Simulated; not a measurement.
Method: DFT PBE, scalar-relativistic, plane waves, PAW. All cells share a 420 eV cutoff and Γ-centred k meshes spaced about 0.3 Å⁻¹ or finer (0.25 for metals, 2π included). No spin polarisation in the final relaxations.

All energies are static (0 K, no zero-point motion). All come from trial cells, and lower structures may exist.

Question: These unrelaxed guesses for MgCd₂O₃ are each relaxed within their symmetry. Order them by the energy at which they end, lowest first.
A.

Space group P-3m1 (No. 164). a = 3.336 Å, b = 3.336 Å, c = 8.181 Å, α = 90.00°, β = 90.00°, γ = 120.00°
```csv
atom,site,symmetry,x,y,z
Mg,1a,-3m.,0.0000,0.0000,0.0000
Cd,2d,3m.,0.6667,0.3333,0.3333
O,2d,3m.,0.6667,0.3333,0.8450
O,1b,-3m.,0.0000,0.0000,0.5000
```

B.

Space group Cmc2_1 (No. 36). a = 10.600 Å, b = 6.150 Å, c = 5.300 Å, α = 90.00°, β = 90.00°, γ = 90.00°
| atom | site | symmetry | x | y | z |
| --- | --- | --- | --- | --- | --- |
| Mg | 4a | m.. | 0.5000 | 0.6680 | 0.9950 |
| Cd | 8b | 1 | 0.3300 | 0.8400 | 0.5000 |
| O | 8b | 1 | 0.3450 | 0.8200 | 0.9000 |
| O | 4a | m.. | 0.5000 | 0.6350 | 0.3650 |

C.

Space group I4/mmm (No. 139). a = 3.336 Å, b = 3.336 Å, c = 14.166 Å, α = 90.00°, β = 90.00°, γ = 90.00°
```csv
atom,site,symmetry,x,y,z
Mg,2a,4/mmm,0.0000,0.0000,0.0000
Cd,4e,4mm,0.5000,0.5000,0.1667
O,4e,4mm,0.0000,0.0000,0.1667
O,2b,4/mmm,0.5000,0.5000,0.0000
```

D.

Space group Immm (No. 71). a = 3.335 Å, b = 4.720 Å, c = 10.016 Å, α = 90.00°, β = 90.00°, γ = 90.00°
```tsv
atom	site	symmetry	x	y	z
Mg	2a	mmm	0.0000	0.0000	0.0000
Cd	4i	mm2	0.0000	0.0000	0.6667
O	4j	mm2	0.5000	0.0000	0.8333
O	2d	mmm	0.0000	0.5000	0.0000
```

Answer: B (ends in Cmc2_1, 0 meV/atom), A (ends in P-3m1, 24 meV/atom), D (ends in Immm, 40 meV/atom), C (ends in I4/mmm, 62 meV/atom).

With atoms moved at random, Cmc2_1 and P-3m1 came back. Without a clear test, and held by symmetry: Immm and I4/mmm. Some candidate types were left out of the draw beforehand, so a known form may be missing.

Cost: 8 of the runs behind this (PBE cell relaxation; inputs of 6 to 12 atoms) needed 16 s to 11 min of wall time each (median 67 s), on one thread of Intel Xeon at 2.5 GHz (Skylake/Cascade Lake). Launch command: `dft run input.yaml --threads 1 --pin off --max-ram 2560MiB --backend cpu --events-out ev --progress --plain --runs-dir out`. The hosts were shared, so the times are rough. The program was a development build.
